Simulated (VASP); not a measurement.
# Input and output of a VASP r²SCAN single-point calculation on Na2S (strained antifluorite)

INCAR

```
ENCUT = 520
LCHARG = .FALSE.
NBANDS = 17
METAGGA = R2SCAN
LASPH = .TRUE.
ALGO = Normal
LWAVE = .FALSE.
IBRION = -1
NSW = 0
LREAL = .FALSE.
ISMEAR = 0
PREC = Accurate
SIGMA = 0.01
EDIFF = 1E-7
ISIF = 2
NELM = 120
```

KPOINTS

```
KPOINTS created by Atomic Simulation Environment
0
Gamma
8 8 8
0 0 0
```

KPOINTS_OPT

```
special points
6
Reciprocal
0.0000000000 0.0000000000 0.0000000000 1
0.5000000000 0.0000000000 0.5000000000 1
0.6250000000 0.2500000000 0.6250000000 1
0.3750000000 0.3750000000 0.7500000000 1
0.5000000000 0.5000000000 0.5000000000 1
0.5000000000 0.2500000000 0.7500000000 1
```

POSCAR

```
S  Na
 1.0000000000000000
     0.0000000000000000    3.3205410997999998    3.3205410997999998
     3.3205410997999998    0.0000000000000000    3.3205410997999998
     3.3205410997999998    3.3205410997999998    0.0000000000000000
 S   Na
   1   2
Cartesian
  0.0000000000000000  0.0000000000000000  0.0000000000000000
  1.6602705498999999  1.6602705498999999  1.6602705498999999
  4.9808116496999997  4.9808116496999997  4.9808116496999997
```

VASP ran with the recommended PBE PAW datasets (20 valence electrons in the cell).

Command

```
mpirun -np 1 vasp_std
```

From OUTCAR

```
k-points           NKPTS =     29   k-points in BZ     NKDIM =     29   number of bands    NBANDS=     17

   NELECT =      20.0000    total number of electrons

   dimension x,y,z NGX =    36 NGY =   36 NGZ =   36
   dimension x,y,z NGXF=    72 NGYF=   72 NGZF=   72

  energy-cutoff  :      520.00
  volume of cell :       73.22
      direct lattice vectors                 reciprocal lattice vectors
     0.000000000  3.320541100  3.320541100    -0.150577868  0.150577868  0.150577868
     3.320541100  0.000000000  3.320541100     0.150577868 -0.150577868  0.150577868
     3.320541100  3.320541100  0.000000000     0.150577868  0.150577868 -0.150577868

 k-points in reciprocal lattice and weights: KPOINTS created by Atomic Simulation Env
   0.00000000  0.00000000  0.00000000       0.002
   0.12500000  0.00000000  0.00000000       0.016
   0.25000000  0.00000000  0.00000000       0.016
   0.37500000  0.00000000  0.00000000       0.016
   0.50000000  0.00000000  0.00000000       0.008
   0.12500000  0.12500000  0.00000000       0.012
   0.25000000  0.12500000  0.00000000       0.047
   0.37500000  0.12500000  0.00000000       0.047
   ...

 E-fermi :  -0.1986

 k-point     1 :       0.0000    0.0000    0.0000
  band No.  band energies     occupation
      1     -23.4743      2.00000
      2     -23.4738      2.00000
      3     -23.4738      2.00000
      4     -23.4314      2.00000
      5     -23.4310      2.00000
      6     -23.4310      2.00000
      7     -10.8099      2.00000
      8      -0.3115      2.00000
      9      -0.3115      2.00000
     10      -0.3115      2.00000
     11       2.5969      0.00000
     12       7.9443      0.00000
     13       7.9443      0.00000
     14       7.9449      0.00000
     15       9.4091      0.00000
     16       9.4091      0.00000
     17      11.2797      0.00000

 k-point     2 :       0.1250    0.0000    0.0000
  band No.  band energies     occupation
      1     -23.4729      2.00000
      2     -23.4726      2.00000
      3     -23.4723      2.00000
      4     -23.4335      2.00000
      5     -23.4330      2.00000
      6     -23.4327      2.00000
      7     -10.7793      2.00000
      8      -0.6405      2.00000
      9      -0.3304      2.00000
     10      -0.3303      2.00000
     11       3.0402      0.00000
     12       7.7234      0.00000
     13       8.0281      0.00000
     14       8.0286      0.00000
     15       9.0396      0.00000
     16       9.0396      0.00000
     17      10.8280      0.00000

 k-point     3 :       0.2500    0.0000    0.0000
  band No.  band energies     occupation
      1     -23.4698      2.00000
      2     -23.4683      2.00000
      3     -23.4679      2.00000
      4     -23.4401      2.00000
      5     -23.4380      2.00000
      6     -23.4376      2.00000
      7     -10.7039      2.00000
      8      -1.2277      2.00000
      9      -0.3746      2.00000
     10      -0.3745      2.00000
     11       3.9114      0.00000
     12       7.2204      0.00000
     13       7.7814      0.00000
     14       7.7818      0.00000
     15       9.2746      0.00000
     16       9.2749      0.00000
     17      10.4082      0.00000

 k-point     4 :       0.3750    0.0000    0.0000
  band No.  band energies     occupation
      1     -23.4647      2.00000
      2     -23.4616      2.00000
      3     -23.4613      2.00000
      4     -23.4485      2.00000
      5     -23.4452      2.00000
      6     -23.4448      2.00000
      7     -10.6262      2.00000
      8      -1.6782      2.00000
      9      -0.4171      2.00000
     10      -0.4170      2.00000
     11       4.6725      0.00000
     12       6.6863      0.00000
     13       7.3898      0.00000
     14       7.3900      0.00000
     15      10.3146      0.00000
     16      10.3149      0.00000
     17      10.7184      0.00000

 k-point     5 :       0.5000    0.0000    0.0000
  band No.  band energies     occupation
      1     -23.4597      2.00000
      2     -23.4550      2.00000
      3     -23.4542      2.00000
      4     -23.4539      2.00000
      5     -23.4527      2.00000
      6     -23.4524      2.00000
      7     -10.5933      2.00000
      8      -1.8421      2.00000
      9      -0.4342      2.00000
     10      -0.4342      2.00000
     11       4.9983      0.00000
     12       6.4178      0.00000
     13       7.2425      0.00000
     14       7.2427      0.00000
     15      11.4471      0.00000
     16      11.5422      0.00000
     17      11.5424      0.00000

 k-point     6 :       0.1250    0.1250    0.0000
  band No.  band energies     occupation
      1     -23.4754      2.00000
      2     -23.4752      2.00000
      3     -23.4661      2.00000
      4     -23.4405      2.00000
      5     -23.4304      2.00000
      6     -23.4301      2.00000
      7     -10.7692      2.00000
      8      -0.6531      2.00000
      9      -0.3809      2.00000
     10      -0.3808      2.00000
     11       3.1744      0.00000
     12       7.6168      0.00000
     13       8.1438      0.00000
     14       8.1441      0.00000
     15       8.2355      0.00000
     16       9.6179      0.00000
     17      11.6289      0.00000

 k-point     7 :       0.2500    0.1250    0.0000
  band No.  band energies     occupation
      1     -23.4751      2.00000
      2     -23.4750      2.00000
      3     -23.4580      2.00000
      4     -23.4504      2.00000
      5     -23.4315      2.00000
      6     -23.4314      2.00000
      7     -10.7088      2.00000
      8      -1.0856      2.00000
      9      -0.4460      2.00000
     10      -0.4312      2.00000
     11       3.8605      0.00000
     12       7.2469      0.00000
     13       7.4713      0.00000
     14       8.1764      0.00000
     15       8.6333      0.00000
     16       9.8266      0.00000
     17      11.1463      0.00000

 k-point     8 :       0.3750    0.1250    0.0000
  band No.  band energies     occupation
      1     -23.4726      2.00000
      2     -23.4712      2.00000
      3     -23.4605      2.00000
      4     -23.4492      2.00000
      5     -23.4366      2.00000
      6     -23.4356      2.00000
      7     -10.6318      2.00000
      8      -1.5240      2.00000
      9      -0.5148      2.00000
     10      -0.4877      2.00000
     11       4.6331      0.00000
     12       6.5528      0.00000
     13       7.3898      0.00000
     14       7.8210      0.00000
     15       9.3654      0.00000
     16      10.7122      0.00000
     17      11.1172      0.00000

 k-point     9 :       0.5000    0.1250    0.0000
  band No.  band energies     occupation
      1     -23.4706      2.00000
      2     -23.4659      2.00000
      3     -23.4646      2.00000
      4     -23.4444      2.00000
      5     -23.4425      2.00000
      6     -23.4405      2.00000
      7     -10.5837      2.00000
      8      -1.7513      2.00000
      9      -0.6012      2.00000
     10      -0.4838      2.00000
     11       5.2316      0.00000
     12       5.9806      0.00000
     13       7.5101      0.00000
     14       7.5201      0.00000
     15      10.2907      0.00000
     16      11.5391      0.00000
     17      11.9679      0.00000

 k-point    10 :      -0.3750    0.1250    0.0000
  band No.  band energies     occupation
      1     -23.4756      2.00000
      2     -23.4590      2.00000
      3     -23.4561      2.00000
      4     -23.4526      2.00000
      5     -23.4507      2.00000
      6     -23.4339      2.00000
      7     -10.5946      2.00000
      8      -1.6996      2.00000
      9      -0.6364      2.00000
     10      -0.4366      2.00000
     11       5.1570      0.00000
     12       6.0960      0.00000
     13       7.4686      0.00000
     14       7.5149      0.00000
     15      10.1072      0.00000
     16      11.0895      0.00000
     17      11.7010      0.00000

 k-point    11 :      -0.2500    0.1250    0.0000
  band No.  band energies     occupation
      1     -23.4778      2.00000
      2     -23.4609      2.00000
      3     -23.4593      2.00000
      4     -23.4495      2.00000
      5     -23.4469      2.00000
      6     -23.4298      2.00000
      7     -10.6575      2.00000
      8      -1.3924      2.00000
      9      -0.5910      2.00000
     10      -0.3715      2.00000
     11       4.4510      0.00000
     12       6.8333      0.00000
     13       7.4559      0.00000
     14       7.7154      0.00000
     15       8.9729      0.00000
     16      10.5119      0.00000
     17      11.0502      0.00000

 ...

  Total       -0.8059905     -0.8059905     -0.8059905      0.0000000      0.0000000      0.0000000
  in kB      -17.6353447    -17.6353447    -17.6353447      0.0000000      0.0000000      0.0000000
  external PRESSURE =     -17.6353447 kB  Pullay stress =       0.0000000 kB

 POSITION                                       TOTAL-FORCE (eV/Angst)
 -----------------------------------------------------------------------------------
      0.00000      0.00000      0.00000         0.000000      0.000000     -0.000000
      1.66027      1.66027      1.66027        -0.000000      0.000000     -0.000000
      4.98081      4.98081      4.98081         0.000000     -0.000000      0.000000
 -----------------------------------------------------------------------------------
    total drift:                                0.000000      0.000000      0.000000

  FREE ENERGIE OF THE ION-ELECTRON SYSTEM (eV)
  ---------------------------------------------------
  free  energy   TOTEN  =       -18.9386277465 eV

  energy  without entropy=      -18.9386277465  energy(sigma->0) =      -18.93862775
```

| Quantity | Value |
| --- | --- |
| gap between bands v and c | 2.91 eV |
| least direct gap | 2.91 eV |
| pressure | -1.8 GPa |

Band v is the last that the valence electrons fill when counted band by band, and c is the next.

The run took about 1.7 min on one core of a shared host (Intel Xeon Platinum 8488C) and held 0.21 GiB at most.
